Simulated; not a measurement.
Computed with DFT PBE, scalar-relativistic, plane waves, PAW. All cells share a 420 eV cutoff and Γ-centred k meshes spaced at most about 0.3 Å⁻¹ (about 0.25 or finer for metals, 2π included). No spin polarisation.

Each guess is relaxed in cell and atoms at zero pressure, on a coarse mesh first where it starts far from rest and then on a converged one. The steps can't lower the symmetry of the start, but it can rise. Energies are static (0 K, no zero-point motion).

Two unrelaxed guesses for Sn2GeO3:

A.

```xyz
6
Lattice="3.9374 0.0000 0.0000 -1.9687 3.4099 0.0000 0.0000 0.0000 8.2701" Properties=species:S:1:pos:R:3 pbc="T T T"
Sn    1.9687    1.1366    2.0499
Sn    1.9687    1.1366    6.2202
Ge    0.0000    0.0000    0.0000
O     0.0000    0.0000    4.1350
O     0.0000    2.2732    0.0000
O     0.0000    2.2732    4.1350
```

B.

```xyz
12
Lattice="3.7654 0.0000 0.0000 0.0000 3.7654 0.0000 0.0000 0.0000 14.4751" Properties=species:S:1:pos:R:3 pbc="T T T"
Sn    0.0000    1.8827   13.1983
Sn    0.0000    1.8827    3.5481
Sn    1.8827    0.0000    1.2769
Sn    1.8827    0.0000   10.9270
Ge    0.0000    1.8827    8.3733
Ge    1.8827    0.0000    6.1018
O     1.8827    1.8827   12.0626
O     1.8827    1.8827    2.4126
O     1.8827    1.8827    7.2376
O     0.0000    0.0000   12.0626
O     0.0000    0.0000    2.4126
O     0.0000    0.0000    7.2376
```

Question: Where do they end, and which end is lower?

Answer: B ends lower, by 1.03 eV/atom. A: P-6m2 at 18.5 Å³/atom → P-6m2 at 16.6 Å³/atom; B: P4/nmm at 17.1 Å³/atom → P4/nmm at 17.6 Å³/atom. Counting O atoms around Ge and Sn (those within 1.25 times the shortest such distance or 1.15 times the sum of covalent radii; the shortest distance is added where it is long for a bond), the end of A has Sn 6 from 2.6 Å, Ge 3 and the end of B has Sn 4, Ge 4. End of A. Conventional cell: a = 3.763 Å, c = 8.119 Å. Around Sn lie 6 O at 2.60 Å and 1 Sn at 2.85 Å; Ge has 3 O at 2.17 Å; O on its first site has 3 O at 2.17 Å and 6 Sn at 2.60 Å; 2 more sites not described. End of B. Conventional cell: a = 3.792 Å, c = 14.701 Å. Sn on its first site has 4 O at 2.24 Å; Ge is surrounded by 4 O at 2.13 Å; O on a site of symmetry 2mm has 4 Sn at 2.24 Å and 4 O at 2.68 Å; 2 more sites not described.

Cells without such a test can be saddle points. Shaken at random and relaxed again, the end of B falls into a cell with space group Pmn2_1 (No. 31), 9 meV/atom lower and the lowest form computed, so it is a saddle point or a shallow minimum. No dispersion correction is applied, so the spacing and binding between layers, chains or molecules are poorly described (P4/nmm, P-6m2), and this can change margins and order among such cells. Some candidate types were left out of the draw beforehand, so a known form may be missing.
